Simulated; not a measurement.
# A plane-wave run on YbAl$_{4}$Ni$_{2}$

input.yaml

```yaml
crystal:
  lattice:
    - [4.163939, -0.006546, 0.006326]
    - [2.08998, -5.067612, -0.015826]
    - [-0.010685, -0.026208, -7.00557]
  atoms:
    - { symbol: Yb, position: [0.422002, 0.121946, 0.756379] }
    - { symbol: Ni, position: [0.695446, 0.588517, 0.784517] }
    - { symbol: Ni, position: [0.265569, 0.44036, 0.247273] }
    - { symbol: Al, position: [0.13603, 0.683361, 0.933582] }
    - { symbol: Al, position: [0.875344, 0.309573, 0.454288] }
    - { symbol: Al, position: [0.867974, 0.30836, 0.04507] }
    - { symbol: Al, position: [0.130389, 0.720956, 0.538741] }
kpoints:
  mp_grid: { grid: [5, 4, 3], shift: [0.5, 0.0, 0.5] }
magnetization:
  spin_polarized: false
scf:
  occupations: { method: fermi_dirac }
  lower_state_search: "off"
  max_iter: 200
hamiltonian:
  pseudopotentials: { kind: paw }
  xc: pbe
basis:
  ecutwfc: 420
  fft_grid_basis: typed
output:
  forces: true
  stress: true
  eigenvalues: true
  populations: true
  elf: true
  write_potential: true
  volumetric_format: npy
  dos:
    e_range: [-12, 8]
    de: 0.05
    projected: { site_lists: { Al: [Al], Ni: [Ni], Yb: [Yb] } }
checkpoint:
  read: saved_state
```

The saved state is an earlier solution for the same cell, perhaps on another mesh. 

Parts of the output:

```
SCF iter   1: F=—  Δρ=1.15e-3  dr2=1.14e-3
SCF iter   2: F=—  Δρ=1.51e-3  dr2=3.06e-3  recentre
SCF iter   3: F=—  Δρ=6.32e-4  dr2=4.74e-4
SCF iter   4: F=—  Δρ=4.09e-4  dr2=2.65e-4
SCF iter   5: F=—  Δρ=2.68e-4  dr2=1.08e-4
SCF iter   6: F=—  Δρ=1.64e-4  dr2=4.24e-5
SCF iter   7: F=—  Δρ=3.48e-5  dr2=2.14e-6
SCF iter   8: F=—  Δρ=2.91e-5  dr2=1.42e-6
SCF iter   9: F=-27625.3339 eV  Δρ=6.97e-6  dr2=5.17e-8
Free energy (F): -27625.3339 eV
Harris-Foulkes:  -27625.3339 eV  (|F-HF|=4.71e-8)
Internal energy: -27625.1181 eV  (E = F + TS)
E sigma→0 (E₀):  -27625.2260 eV
Entropy (-TS):   -0.2158 eV (-30.822 meV/atom)
Fermi energy:    7.6608 eV
--- Per-component energies (eV) ---
  E_band       = -956.1103
  E_kinetic    = 1011.8524
  E_local      = -18749.8666  (includes V_loc(G=0)·N_el)
  E_nonlocal   = 1856.0704
  E_hartree    = 8205.4399
  E_xc         = -489.0765
  E_vxc        = -534.0073  (∫ρ·V_xc dr)
  E_paw        = -12482.8971  (= ΣΔE_a)
  E_vpaw       = -951.0185  (= ΣTr[D̂ρ^β])
  E_aug_tail   = 0.0010  (compensation charges beyond the density's cutoff)
  E_ewald      = -6976.6417
  E_smearing   = -0.2158  (= −TS)
--- Forces (eV/Å), atoms counted from 1 ---
  atom   1  Yb     0.5719    -0.0018     0.1761
  atom   2  Ni    -0.2750     0.4215     1.7218
  atom   3  Ni     0.5024     0.4218    -0.1977
  atom   4  Al     0.5324    -0.3490    -0.9120
  atom   5  Al    -0.7463    -0.6704     0.6376
  atom   6  Al    -0.7110    -0.2147    -1.4743
  atom   7  Al     0.1255     0.3925     0.0486
--- Stress (GPa, compression-positive) ---
       -3.8742       0.1145      -0.6053
        0.1145      -5.6077      -0.7328
       -0.6053      -0.7328      -4.3894
  P = ⅓ Tr σ = -4.6238 GPa (-46.238 kbar)
```

Origin: a cell with a point defect, so it need not be a known compound. Caveats: no spin polarisation, so a magnetic state may lie lower; the k mesh is coarse if the cell is a metal; atoms or cell far from equilibrium; f levels without a U or exact exchange are poorly placed.

The run behind this (7 atoms in its input) took 11 s on 2 threads (processor not recorded). The program was a development build.
